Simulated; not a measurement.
The elements of this relaxed trial crystal are hidden behind letters.

```
lattice vectors (Å)
   1.5876    0.9166    5.2088
  -1.5876    0.9166    5.2088
   0.0000   -1.8332    5.2088
fractional positions
X 0.5000 0.5000 0.5000
Z 0.0000 0.0000 0.0000
Q 0.2579 0.2579 0.2579
Q 0.7421 0.7421 0.7421
```

Computed with DFT PBE, scalar-relativistic, plane waves, PAW. The final run on the 4-atom cell used 420 eV, a Γ-centred 12×12×12 mesh, 0.02 eV smearing and no spin polarisation.

```
Space group                                 : R-3m (No. 166)
Conventional cell                           : a = 3.175 Å, c = 15.627 Å
Volume per atom                             : 11.37 Å³
Density                                     : 7.76 g/cm³
Formation energy                            : +0.240 eV/atom
Gap on the 12×12×12 mesh of the 4-atom cell : 0.45 eV
```

Energies are uncorrected and count from the elements' standard states at the same level.

Problem. X is a p-block element of period 5, Z is a p-block element of period 4 and Q is a p-block element of period 2. Which elements are they?

Solution. X = In, Z = Ga, Q = N, so the formula is InGaN2. Density times volume gives a mean mass of 7.76 × 11.37/1.6605 = 53.1 u per atom, and this set has 53.1 u. In is surrounded by 6 N at 2.32 Å; around Ga lie 6 N at 2.18 Å; N is surrounded by 3 Ga at 2.18 Å and 3 In at 2.32 Å. Other sets within the hints have nearly the same mass, so mass alone doesn't settle it; this one was computed.

Kohn–Sham gaps at this level usually fall short of measured ones. Symmetry constrained the relaxation, so the result can be a saddle point. Another cell of InGaN2 relaxed alike, in P-4m2, lies 0.35 eV/atom lower, so this cell isn't the stable form at this level.

Wall times with 4 atoms in the input, where recorded: PBE single point (2 runs), 2.7 to 12 s each; PBE cell relaxation (3 runs), 24 to 79 s each. They ran on one thread of Arm Neoverse V1. Launch command: `dft run input.yaml --threads 1 --pin off --max-ram 2560MiB --backend cpu --events-out ev --progress --plain --runs-dir out`. Each time covers all that its run computed. The hosts were shared, and the program was a development build.
